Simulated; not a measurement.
Theory: DFT PBE, scalar-relativistic, plane waves, PAW. All cells share a 420 eV cutoff and Γ-centred k meshes spaced at most about 0.3 Å⁻¹ (about 0.25 or finer for metals, 2π included). No spin polarisation.

Each guess is relaxed in cell and atoms at zero pressure, on a coarse mesh first where it starts far from rest and then on a converged one. The steps can't lower the symmetry of the start, but it can rise. Energies are static (0 K, no zero-point motion).

Two unrelaxed guesses for Yb₂AlAs₃:

A.

Space group P4/mmm (No. 123). a = 5.774 Å, b = 5.774 Å, c = 4.859 Å, α = 90.00°, β = 90.00°, γ = 90.00°
```json
{"atom": "Yb", "site": "2f", "symmetry": "mmm.", "x": "0.5000", "y": "0.0000", "z": "0.0000"}
{"atom": "Al", "site": "1a", "symmetry": "4/mmm", "x": "0.0000", "y": "0.0000", "z": "0.0000"}
{"atom": "As", "site": "2e", "symmetry": "mmm.", "x": "0.5000", "y": "0.0000", "z": "0.5000"}
{"atom": "As", "site": "1c", "symmetry": "4/mmm", "x": "0.5000", "y": "0.5000", "z": "0.0000"}
```

B.

Space group P6/mmm (No. 191). a = 6.386 Å, b = 6.386 Å, c = 3.587 Å, α = 90.00°, β = 90.00°, γ = 120.00°
```json
{"atom": "Yb", "site": "2c", "symmetry": "-6m2", "x": "0.3333", "y": "0.6667", "z": "0.0000"}
{"atom": "Al", "site": "1a", "symmetry": "6/mmm", "x": "0.0000", "y": "0.0000", "z": "0.0000"}
{"atom": "As", "site": "3g", "symmetry": "mmm", "x": "0.5000", "y": "0.0000", "z": "0.5000"}
```

Question: Do they relax into the same structure? If not, which is lower?

Answer: No. B ends lower, by 0.74 eV/atom. A: P4/mmm at 27.0 Å³/atom → P4/mmm at 30.3 Å³/atom; B: P6/mmm at 21.1 Å³/atom → P6/mmm at 23.7 Å³/atom. Counting As atoms around Al and Yb (those within 1.25 times the shortest such distance or 1.15 times the sum of covalent radii; the shortest distance is added where it is long for a bond), the end of A has Yb 4, Al 12 from 4.0 Å and the end of B has Yb 6, Al 12 from 3.8 Å. End of A. Conventional cell: a = 5.758 Å, c = 5.482 Å. Around Yb lie 4 As at 2.74–2.88 Å and 2 Al at 2.88 Å; Al is surrounded by 4 Yb at 2.88 Å; As on a site of symmetry mmm has 2 Yb at 2.74 Å; 1 more site not described. End of B. Conventional cell: a = 5.957 Å, c = 4.631 Å. Around Yb lie 6 As at 2.88 Å, 3 Al at 3.44 Å and 3 Yb at 3.44 Å; around Al lie 6 Yb at 3.44 Å and 12 As at 3.77 Å; around As lie 4 Yb at 2.88 Å, 4 As at 2.98 Å and 4 Al at 3.77 Å.

Ends held by symmetry can be saddle points. The 4f shell of Yb is treated without a Hubbard U.
